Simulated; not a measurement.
Method: DFT PBE, scalar-relativistic, plane waves, PAW. All cells share a 420 eV cutoff and Γ-centred k meshes spaced about 0.3 Å⁻¹ or finer (0.25 for metals, 2π included). No spin polarisation.

Relaxed forms of Be₂CdO₃:

Cell 1. Space group Cmc2_1 (No. 36), orthorhombic, a = 9.094 Å, b = 5.190 Å, c = 4.727 Å. Be has 4 O at 1.66–1.72 Å; around Cd lie 4 O at 2.23–2.30 Å and 1 O at 2.51 Å; O on a site of symmetry 1 is surrounded by 3 Be at 1.66–1.68 Å and 1 Cd at 2.23 Å; O on a site of symmetry m has 2 Be at 1.72 Å, 2 Cd at 2.26–2.30 Å and 1 Cd at 2.51 Å.

Cell 2. Space group Cmcm (No. 63), orthorhombic, a = 6.614 Å, b = 8.857 Å, c = 4.053 Å. Be is surrounded by 4 O at 1.60–1.67 Å; Cd is surrounded by 2 O at 2.43 Å and 6 O at 2.65–2.73 Å; O on a site of symmetry m has 2 Be at 1.60 Å, 1 Cd at 2.43 Å, 1 O at 2.53 Å and 2 Cd at 2.65 Å; around O on a site of symmetry m2m lie 4 Be at 1.67 Å, 4 O at 2.53–2.54 Å, 2 Cd at 2.73 Å and 4 O at 2.74 Å.

Cell 3. Space group P3m1 (No. 156), trigonal, a = 2.939 Å, c = 7.767 Å. Around Be on its first site lie 1 O at 1.57 Å and 3 O at 1.79 Å; around Be on its second site lie 1 O at 1.60 Å and 3 O at 1.78 Å; Cd is surrounded by 4 O at 2.14–2.18 Å; O on its first site is surrounded by 1 Be at 1.57 Å and 3 Cd at 2.14 Å; 2 more sites not described.

Question: How do gap and energy differ between these forms?

Answer: Gaps on the mesh: 2.00 eV for cell 1, 1.57 eV for cell 2, 0.77 eV for cell 3. Lowest in energy is cell 1; cell 3 lies 251 meV/atom higher and cell 2 lies 283 meV/atom higher. The lowest form also has the widest gap. Counting O atoms around Be and Cd (those within 1.25 times the shortest such distance or 1.15 times the sum of covalent radii, 1.27 where that leaves under three; a plus sign parts nearer from farther groups): cell 1 (Cmc2_1, 9.3 Å³/atom) has Be 4, Cd 4+1; cell 2 (Cmcm, 9.9 Å³/atom) has Be 4, Cd 2+6; cell 3 (P3m1, 9.7 Å³/atom) has Be 1+3, Cd 4.

Gaps are read on each cell's k mesh and can be smaller between its points; Kohn–Sham gaps at this level usually fall short of measured ones. With atoms moved at random, cell 1 came back. Cell 2 and cell 3 had no clear such test and can be saddle points. Some candidate types were left out of the draw beforehand, so a known form may be missing.

Wall time of the runs, where recorded: PBE cell relaxation (3 runs, 6 to 12 atoms), 57 s to 4.2 min each on one thread; PBE phonon run, 7.3 min on 3 threads. They ran on Intel Xeon Platinum 8259CL (Skylake/Cascade Lake). Launch command of the longest: `dft run input.yaml --threads 3 --pin off --max-ram 7680MiB --backend cpu --events-out ev --progress --plain --runs-dir out`. Each time covers all that its run computed. The hosts were shared with other jobs. The program was a development build.
